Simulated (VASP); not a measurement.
# MgO: electron-phonon matrix elements along a path, 4 variants

MgO, Fm-3m (no. 225), 2 atoms in the cell. PBEsol, electron-phonon matrix elements; PAW potentials Mg, O (PBE set).

| Variation | Matrix elements (ELPH_DECOMPOSE) | Coupling from Gamma to X, over all modes and the final bands (meV) | Coupling from Gamma to L, over all modes and the final bands (meV) | Coupling from Gamma to K, over all modes and the final bands (meV) | Coupling from Gamma to W, over all modes and the final bands (meV) | Final bands summed | Time (s) |
|---|---|---|---|---|---|---|---|
| highest valence state at Gamma | VDPR | 446 | 583 | 485 | 485 | 4 | 1328 |
| lowest conduction state at Gamma | VDPR | 753 | 608 | 741 | 644 | 4 | 1328 |
| highest valence state at Gamma, pseudo matrix elements | VDQ | 647 | 773 | 674 | 669 | 4 | 1328 |
| lowest conduction state at Gamma, pseudo matrix elements | VDQ | 303 | 402 | 359 | 351 | 4 | 1329 |

Limits: Values that sum over different numbers of final bands can't be compared.

## Input of the first row

INCAR.step1:
```
SYSTEM = MgO
PREC     = Accurate       ! precision mode
ENCUT    = 520            ! plane-wave cutoff, eV
EDIFF    = 1E-8           ! SCF threshold, eV
LREAL    = .FALSE.        ! projectors in reciprocal space
LASPH    = .TRUE.         ! aspherical terms in the spheres
LWAVE    = .FALSE.        ! write WAVECAR
LCHARG   = .FALSE.        ! write CHGCAR
ALGO     = Normal         ! electronic algorithm
NELM     = 100            ! most SCF steps
ISMEAR   = 0              ! smearing method
SIGMA    = 0.01           ! smearing width, eV
EFERMI   = MIDGAP       
GGA      = PS             ! functional
IBRION   = 2              ! ionic algorithm
ISIF     = 3              ! what is computed and relaxed
NSW      = 60             ! ionic steps
EDIFFG   = -0.001         ! ionic threshold
```

INCAR.step2, as INCAR.step1 but for:
```
- IBRION = 2
- ISIF = 3
- NSW = 60
- EDIFFG = -0.001
+ LEPSILON = .TRUE.
```

INCAR.step3:
```
SYSTEM = MgO
PREC     = Accurate       ! precision mode
ENCUT    = 520            ! plane-wave cutoff, eV
EDIFF    = 1E-7           ! SCF threshold, eV
LREAL    = .FALSE.        ! projectors in reciprocal space
LASPH    = .TRUE.         ! aspherical terms in the spheres
LWAVE    = .FALSE.        ! write WAVECAR
LCHARG   = .FALSE.        ! write CHGCAR
ALGO     = Normal         ! electronic algorithm
NELM     = 100            ! most SCF steps
ISMEAR   = 0              ! smearing method
SIGMA    = 0.01           ! smearing width, eV
EFERMI   = MIDGAP       
GGA      = PS             ! functional
IBRION   = 6              ! ionic algorithm
NFREE    = 2            
POTIM    = 0.015          ! step
NSW      = 1              ! ionic steps
ELPH_POT_GENERATE= .TRUE.       
ELPH_POT_LATTICE= 0.0000000000 2.1048435203 2.1048435203 2.1048435203 0.0000000000 2.1048435203 2.1048435203 2.1048435203 0.0000000000
PHON_DIELECTRIC= 3.16444 0.00000 0.00000 0.00000 3.16444 0.00000 0.00000 0.00000 3.16444
PHON_BORN_CHARGES= 1.96526 0.00000 0.00000 0.00000 1.96526 0.00000 0.00000 0.00000 1.96526 -1.96526 0.00000 0.00000 0.00000 -1.96526 0.00000 0.00000 0.00000 -1.96526
KPAR     = 2             
```

INCAR.step4:
```
SYSTEM = MgO
PREC     = Accurate       ! precision mode
ENCUT    = 520            ! plane-wave cutoff, eV
EDIFF    = 1E-8           ! SCF threshold, eV
LREAL    = .FALSE.        ! projectors in reciprocal space
LASPH    = .TRUE.         ! aspherical terms in the spheres
LWAVE    = .FALSE.        ! write WAVECAR
LCHARG   = .FALSE.        ! write CHGCAR
ALGO     = Normal         ! electronic algorithm
NELM     = 100            ! most SCF steps
ISMEAR   = 0              ! smearing method
SIGMA    = 0.01           ! smearing width, eV
EFERMI   = MIDGAP       
GGA      = PS             ! functional
ELPH_RUN = .TRUE.       
ELPH_DRIVER= MELS         
ELPH_DECOMPOSE= VDPR         
ELPH_SELFEN_IKPT= 1            
ELPH_SELFEN_BAND_START= 1            
ELPH_SELFEN_BAND_STOP= 4            
ELPH_NBANDS= 4            
ELPH_IGNORE_IMAG_PHONONS= .TRUE.        
```

KPOINTS.step1:
```
k-points
0
Gamma
  12 12 12
```

KPOINTS.step2:
```
k-points
0
Gamma
  13 13 13
```

KPOINTS.step3:
```
Automatic mesh
0
Gamma
  2 2 2
  0 0 0
```

KPOINTS.step4:
```
k-points
0
Gamma
  8 8 8
```

KPOINTS_ELPH:
```
path GXWKGLUWLK,UX
11
line-mode
reciprocal
 0.0000000000  0.0000000000  0.0000000000  G
 0.5000000000  0.0000000000  0.5000000000  X

 0.5000000000  0.0000000000  0.5000000000  X
 0.5000000000  0.2500000000  0.7500000000  W

 0.5000000000  0.2500000000  0.7500000000  W
 0.3750000000  0.3750000000  0.7500000000  K

 0.3750000000  0.3750000000  0.7500000000  K
[... 10 lines left out ...]

 0.5000000000  0.2500000000  0.7500000000  W
 0.5000000000  0.5000000000  0.5000000000  L

 0.5000000000  0.5000000000  0.5000000000  L
 0.3750000000  0.3750000000  0.7500000000  K

 0.6250000000  0.2500000000  0.6250000000  U
 0.5000000000  0.0000000000  0.5000000000  X
```

POSCAR.step1:
```
MgO
1.0
    0.0000000000      2.0970013927      2.0970013927
    2.0970013927      0.0000000000      2.0970013927
    2.0970013927      2.0970013927      0.0000000000
Mg O
1 1
Direct
    0.0000000000      0.0000000000      0.0000000000
    0.5000000000      0.5000000000      0.5000000000
```

POSCAR.step2:
```
Mg O
 1.0000000000000000
     0.0000000000000000    2.1048435202788123    2.1048435202788123
     2.1048435202788123    0.0000000000000000    2.1048435202788123
     2.1048435202788123    2.1048435202788123    0.0000000000000000
 Mg  O
   1   1
Direct
  0.0000000000000000  0.0000000000000000 -0.0000000000000000
  0.5000000000000000  0.5000000000000000  0.5000000000000000
```

POSCAR.step3:
```
Mg O
 1.0000000000000000
     0.0000000000000000    6.3145305608364364    6.3145305608364364
     6.3145305608364364    0.0000000000000000    6.3145305608364364
     6.3145305608364364    6.3145305608364364    0.0000000000000000
 Mg  O
  27  27
Direct
  0.0000000000000000  0.0000000000000000 -0.0000000000000000
  0.0000000000000000  0.0000000000000000  0.3333333333333333
  0.0000000000000000  0.0000000000000000  0.6666666666666666
  0.0000000000000000  0.3333333333333333 -0.0000000000000000
  0.0000000000000000  0.3333333333333333  0.3333333333333333
  0.0000000000000000  0.3333333333333333  0.6666666666666666
  0.0000000000000000  0.6666666666666666 -0.0000000000000000
  0.0000000000000000  0.6666666666666666  0.3333333333333333
  0.0000000000000000  0.6666666666666666  0.6666666666666666
  0.3333333333333333  0.0000000000000000 -0.0000000000000000
  0.3333333333333333  0.0000000000000000  0.3333333333333333
  0.3333333333333333  0.0000000000000000  0.6666666666666666
  0.3333333333333333  0.3333333333333333 -0.0000000000000000
  0.3333333333333333  0.3333333333333333  0.3333333333333333
  0.3333333333333333  0.3333333333333333  0.6666666666666666
  0.3333333333333333  0.6666666666666666 -0.0000000000000000
  0.3333333333333334  0.6666666666666666  0.3333333333333334
  0.3333333333333333  0.6666666666666666  0.6666666666666666
  0.6666666666666666  0.0000000000000000 -0.0000000000000000
  0.6666666666666666  0.0000000000000000  0.3333333333333333
  0.6666666666666666  0.0000000000000000  0.6666666666666666
  0.6666666666666666  0.3333333333333333 -0.0000000000000000
  0.6666666666666666  0.3333333333333334  0.3333333333333334
  0.6666666666666666  0.3333333333333333  0.6666666666666666
  0.6666666666666666  0.6666666666666666 -0.0000000000000000
  0.6666666666666666  0.6666666666666666  0.3333333333333333
  0.6666666666666666  0.6666666666666666  0.6666666666666666
  0.1666666666666667  0.1666666666666667  0.1666666666666667
  0.1666666666666667  0.1666666666666667  0.4999999999999999
  0.1666666666666666  0.1666666666666666  0.8333333333333335
  0.1666666666666666  0.4999999999999998  0.1666666666666668
  0.1666666666666666  0.4999999999999999  0.5000000000000000
  0.1666666666666666  0.4999999999999997  0.8333333333333335
  0.1666666666666667  0.8333333333333335  0.1666666666666667
  0.1666666666666667  0.8333333333333334  0.4999999999999998
  0.1666666666666670  0.8333333333333336  0.8333333333333330
  0.4999999999999999  0.1666666666666667  0.1666666666666667
  0.4999999999999999  0.1666666666666666  0.5000000000000000
  0.4999999999999997  0.1666666666666666  0.8333333333333335
  0.4999999999999999  0.4999999999999999  0.1666666666666667
  0.4999999999999999  0.4999999999999999  0.4999999999999999
  0.4999999999999997  0.4999999999999997  0.8333333333333334
  0.4999999999999999  0.8333333333333335  0.1666666666666667
  0.5000000000000000  0.8333333333333334  0.4999999999999999
  0.4999999999999997  0.8333333333333331  0.8333333333333335
  0.8333333333333336  0.1666666666666667  0.1666666666666667
  0.8333333333333334  0.1666666666666667  0.4999999999999998
  0.8333333333333336  0.1666666666666670  0.8333333333333330
  0.8333333333333335  0.4999999999999999  0.1666666666666667
  0.8333333333333334  0.5000000000000000  0.4999999999999999
  0.8333333333333331  0.4999999999999997  0.8333333333333335
  0.8333333333333335  0.8333333333333335  0.1666666666666667
  0.8333333333333335  0.8333333333333335  0.4999999999999997
  0.8333333333333331  0.8333333333333331  0.8333333333333335
```

Commands (each step's output is kept before the next begins):
```
cat potpaw_PBE.64/Mg/POTCAR potpaw_PBE.64/O/POTCAR > POTCAR
cp INCAR.step1 INCAR
cp KPOINTS.step1 KPOINTS
cp POSCAR.step1 POSCAR
mpirun -np 4 vasp_std > vasp.out
cp CONTCAR POSCAR
cp INCAR.step2 INCAR
cp KPOINTS.step2 KPOINTS
cp POSCAR.step2 POSCAR
mpirun -np 4 vasp_std > vasp.out
cp INCAR.step3 INCAR
cp KPOINTS.step3 KPOINTS
cp POSCAR.step3 POSCAR
mpirun -np 4 vasp_std > vasp.out
cp CONTCAR_ELPH POSCAR
cp INCAR.step4 INCAR
cp KPOINTS.step4 KPOINTS
mpirun -np 4 vasp_std > vasp.out
```

Changes of the last row against the first:
```
(step 4)
- ELPH_DECOMPOSE = VDPR
- ELPH_SELFEN_BAND_STOP = 4
- ELPH_NBANDS = 4
+ ELPH_DECOMPOSE = VDQ
+ ELPH_SELFEN_BAND_STOP = 8
+ ELPH_NBANDS = 8
```

VASP 6.6.1 took 1328 s on 4 cores (AMD EPYC 9R45 (Zen 5)), a shared host.
